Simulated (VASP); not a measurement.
Runs of VASP 6.6.1 on CdIr. The structure is hexagonal, space group P6/mmm (No. 191). The conventional cell has a = 3.285 Å, b = 3.285 Å, c = 4.448 Å, α = 90.00°, β = 90.00°, γ = 120.00°. Cd (site symmetry 6/mmm) has 2 Ir at 2.22 Å as nearest neighbours. Around Ir (site symmetry 6/mmm) lie 2 Cd at 2.22 Å. The cell was built by a generator and needn't be a form met in nature.

| task | level | cell | k mesh | cutoff (eV) | smearing | optimiser | gap on the mesh (eV) | pressure (GPa) | relaxed volume (Å³/atom) |
| --- | --- | --- | --- | --- | --- | --- | --- | --- | --- |
| relaxation of cell and atoms | r2SCAN+rVV10 | relaxed | 9 × 9 × 6 | 600 | methfessel-paxton 0.1 eV | - | none | 0.0 | 17.70 |
| relaxation of the atoms | r2SCAN | atoms relaxed from: atoms moved at random, drawn with an rms of 0.02 Å | 7 × 7 × 5 | 520 | methfessel-paxton 0.1 eV | vasp | none | -20.8 | - |
| relaxation of cell and atoms | r2SCAN | relaxed | 9 × 9 × 6 | 600 | methfessel-paxton 0.1 eV | - | none | 0.0 | 17.87 |
| single point | r2SCAN | as given | 9 × 9 × 6 | 520 | fermi-dirac 0.05 eV | - | none | 27.0 | - |
| relaxation of cell and atoms | SCAN | relaxed | 9 × 9 × 6 | 600 | methfessel-paxton 0.1 eV | - | none | 0.0 | (a) |

Alike in all rows: potentials or basis VASP PAW PBE potentials, release 64 (Cd, Ir); no spin polarisation.

Q: Estimate the missing entries.

A: (a) 17.29.

Caveats: the PAW data sets were made with another functional, which shifts forces and pressure a little (some runs); pairwise dispersion overbinds metals, which lowers pressure and volume (some runs); so large a pressure means that the cell lies far from this level's equilibrium, or that cutoff or potentials fall short (some runs); the potentials were made for another functional, which shifts forces and pressure (some runs); the volume moved by over 15 % at a fixed basis, so the end points are rough (some runs).

A k mesh can miss the band edges, and the runs leave out spin-orbit coupling on Cd, Ir.

A gap of «none» marks a metal or a gap under the smearing width.

Time and hardware: 5 timed runs behind this (inputs of 2 atoms) took 57 s to 35 min of wall time each (median 21 min), on one MPI rank of Intel Xeon Platinum 8559C (Emerald Rapids). Of these: r2SCAN single point, 57 s; r2SCAN cell relaxation, 14 min; SCAN cell relaxation, 21 min; r2SCAN relaxation, 35 min. This isn't a like-for-like benchmark. The hosts were shared with other jobs.
